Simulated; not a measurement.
**Si3Ge2C5 and its competing phases**

All numbers below come from an electronic-structure code, DFT PBE, scalar-relativistic, plane waves, PAW. All cells share a 420 eV cutoff and Γ-centred k meshes spaced at most about 0.3 Å⁻¹ (2π included). No spin polarisation.

Formation energies are uncorrected and refer to the elements' standard structures at the same level.

These are static total energies at zero pressure. The reference form of C is held partly by dispersion forces, which this level lacks.

The competitors are the elements and 5 reference phases of this chemical system (from databases or known types: Si7C, Si7Ge, SiC, SiGe, SiGe2), relaxed at the same level; other known phases may be missing.

The candidate was reached from: Si/Ge ordered on a cell of SiC.

Space group P3m1 (No. 156). a = 3.158 Å, b = 3.158 Å, c = 12.936 Å, α = 90.00°, β = 90.00°, γ = 120.00°
```
atom  site  symmetry       x       y       z
  Si    1a       3m. 0.0000  0.0000  0.3977
  Si    1a       3m. 0.0000  0.0000  0.8002
  Si    1c       3m. 0.6667  0.3333  0.2031
  Ge    1b       3m. 0.3333  0.6667  0.0012
  Ge    1b       3m. 0.3333  0.6667  0.5979
   C    1a       3m. 0.0000  0.0000  0.9467
   C    1c       3m. 0.6667  0.3333  0.3502
   C    1b       3m. 0.3333  0.6667  0.1563
   C    1a       3m. 0.0000  0.0000  0.5434
   C    1b       3m. 0.3333  0.6667  0.7532
```

The lowest competing mixture at this composition:

```
phase       space group             source  share of atoms  ΔE_f (eV/atom)
   Ge                 -            element          0.2000         -0.0032
    C                 -            element          0.2000         -0.0002
  SiC  P6_3mc (No. 186)  Materials Project          0.6000          -0.204
```

The lowest database cells of Ge (-0.0032) and C (-0.0002) lie slightly below the reference, hence the non-zero entries.

Problem. What are the hull's energy here, the candidate's formation energy and its margin?

Solution. The hull lies at -0.123 eV/atom, the weighted sum of the last column. The candidate has 0.072 eV/atom, which is 195 meV/atom above it. The candidate matches no cell in the subsets of the Crystallography Open Database and the Materials Project at hand. It is metastable at best. Whether it is a true minimum wasn't tested by phonons.
